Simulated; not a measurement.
All numbers below come from DFT PBE, scalar-relativistic, plane waves, PAW. All cells share a 420 eV cutoff and Γ-centred k meshes spaced at most about 0.3 Å⁻¹ (about 0.25 or finer for metals, 2π included). No spin polarisation.

All energies are static (0 K, no zero-point motion).

Question: Order these relaxed structures of Hf2MgO2 by energy, lowest first, with the energy over the lowest of them.
A.

```
Mg Hf O
1.0
     3.42755    0.00000    0.00000
    -1.71378    2.96835    0.00000
     0.00000    0.00000    8.17721
Mg Hf O
1 2 2
Direct
  0.00000 0.00000 0.00000
  0.33333 0.66667 0.68959
  0.66667 0.33333 0.31041
  0.33333 0.66667 0.40236
  0.66667 0.33333 0.59764
```

B.

```
Mg Hf O
1.0
     3.90707    0.00000    0.00000
     0.00000    3.90707    0.00000
     0.00000    0.00000    9.82078
Mg Hf O
2 4 4
Direct
  0.50000 0.00000 0.23402
  0.00000 0.50000 0.76598
  0.00000 0.00000 0.00000
  0.50000 0.50000 0.00000
  0.50000 0.00000 0.61281
  0.00000 0.50000 0.38719
  0.00000 0.00000 0.50000
  0.50000 0.50000 0.50000
  0.50000 0.00000 0.84121
  0.00000 0.50000 0.15879
```

Answer: A (0 meV/atom), B (525 meV/atom). Forms: A P-3m1; B P4/nmm. Counting O atoms around Hf and Mg (those within 1.25 times the shortest such distance or 1.15 times the sum of covalent radii; a plus sign parts nearer from farther groups; the shortest distance is added where it is long for a bond; a slash parts the counts of unlike sites): A has Hf 3+1, Mg 6 from 3.8 Å; B has Hf 4/5, Mg 4+4 from 2.9 Å. Both come from invented guesses. The lowest form computed isn't among them: it has space group I4/mmm (No. 139), 14.9 Å³/atom and lies 51 meV/atom below the best shown.

Spin–orbit coupling, which can matter for Hf, is left out. Cells relaxed within their symmetry can be saddle points. Some candidate types were left out of the draw beforehand, so a known form may be missing.
